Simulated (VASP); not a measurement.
## GeSe2: relaxation of cell and atoms with PBE

GeSe2:

```xyz
3
Lattice="3.6328 0.0000 0.0000 -1.8164 3.1461 0.0000 0.0000 0.0000 6.3840" Properties=species:S:1:pos:R:3 pbc="T T T"
Ge    0.0000    0.0000    0.0000
Se    1.8164    1.0487    4.8690
Se    0.0000    2.0974    1.5150
```

The cell was built by a generator and needn't be a form met in nature.

| Quantity | Value |
| --- | --- |
| Program | VASP 6.6.1 |
| Task | relaxation of cell and atoms |
| Functional | PBE |
| Potentials or basis | VASP PAW PBE potentials, release 64 (Ge_d, Se) |
| Cutoff | 520 eV |
| k mesh | 11 × 11 × 6 |
| Occupations | gaussian, width 0.1 eV |
| Spin | no spin polarisation |
| Further INCAR settings | ALGO = Normal; EDIFF = 1e-06; IBRION = 2; EDIFFG = -0.01; NSW = 90; ISIF = 3 |

| Property | Result |
| --- | --- |
| Relaxed volume | 25.73 Å³/atom |
| Relaxed cell | a = 3.631 Å, b = 3.631 Å, c = 6.761 Å, α = 90.00°, β = 90.00°, γ = 120.00° |
| Space group after relaxing (to 0.05 Å) | P-3m1 (No. 164) |
| Energy gained by relaxing | 2.5 meV/atom |
| Ionic steps | 21 |
| Pressure after relaxing | 0.0 GPa |
| Largest force after relaxing | 0.005 eV/Å |
| Band gap on the k mesh | none (metal or under the smearing width) |

Forces on the atoms (eV/Å):
```
Ge   0.000  0.000  0.000
Se   0.000  0.000  0.005
Se   0.000  0.000 -0.005
```

Step by step:
| step | energy change (eV) | largest force (eV/Å) | pressure (GPa) | volume (Å³) |
| --- | --- | --- | --- | --- |
| 1 | 0.0000 | 0.0276 | 0.44 | 72.96 |
| 2 | -0.0008 | 0.0887 | 0.02 | 73.66 |
| 3 | -0.0008 | 0.0920 | -0.26 | 73.68 |
| 4 | -0.0013 | 0.0123 | 0.12 | 73.26 |
| 5 | -0.0014 | 0.0286 | 0.22 | 73.34 |
| 6 | -0.0014 | 0.0360 | 0.06 | 73.38 |
| 7 | -0.0014 | 0.0316 | 0.21 | 73.36 |
| 8 | -0.0014 | 0.0337 | 0.14 | 73.37 |
| 9 | -0.0018 | 0.0343 | 0.17 | 73.48 |
| 10 | -0.0030 | 0.0373 | 0.20 | 73.82 |
| 11 | -0.0047 | 0.0415 | 0.17 | 74.50 |
| 12 | -0.0061 | 0.0462 | 0.22 | 75.84 |
| 13 | -0.0067 | 0.0416 | 0.20 | 76.14 |
| 14 | -0.0073 | 0.0295 | -0.08 | 77.04 |
| 15 | -0.0073 | 0.0273 | -0.14 | 77.19 |
| 16 | -0.0074 | 0.0004 | -0.10 | 77.22 |
| 17 | -0.0074 | 0.0036 | -0.07 | 77.23 |
| 18 | -0.0074 | 0.0060 | 0.07 | 77.14 |
| 19 | -0.0075 | 0.0048 | -0.07 | 77.18 |
| 20 | -0.0075 | 0.0063 | 0.05 | 77.15 |
| 21 | -0.0074 | 0.0054 | -0.01 | 77.18 |

Final structure:
```
CELL_PARAMETERS angstrom
3.63064 0.00000 0.00000
-1.81532 3.14423 0.00000
0.00000 0.00000 6.76086
ATOMIC_POSITIONS crystal
Ge 0.00000 0.00000 0.00000
Se 0.66667 0.33333 0.77507
Se 0.33333 0.66667 0.22493
```

Levels at points of the mesh, in eV from the Fermi level:
```
           k point  band 9  band 10  band 11  band 12  band 13  band 14  band 15  band 16  band 17
(0.00, 0.00, 0.00)   -0.93    -0.59    -0.59    -0.18    -0.18     0.69     3.21     4.08     4.08
(0.00, 0.00, 0.50)   -2.14    -0.61    -0.61    -0.14    -0.14     1.63     3.08     4.00     4.00
```

Wall time 100 s on 4 MPI ranks on Intel(R) Xeon(R) 6975P-C (Granite Rapids), with other jobs on the host, peak memory 0.28 GiB a rank.

Caveat: this functional lacks dispersion, which binds the layers, so the pressure and a relaxed spacing across them are unreliable.
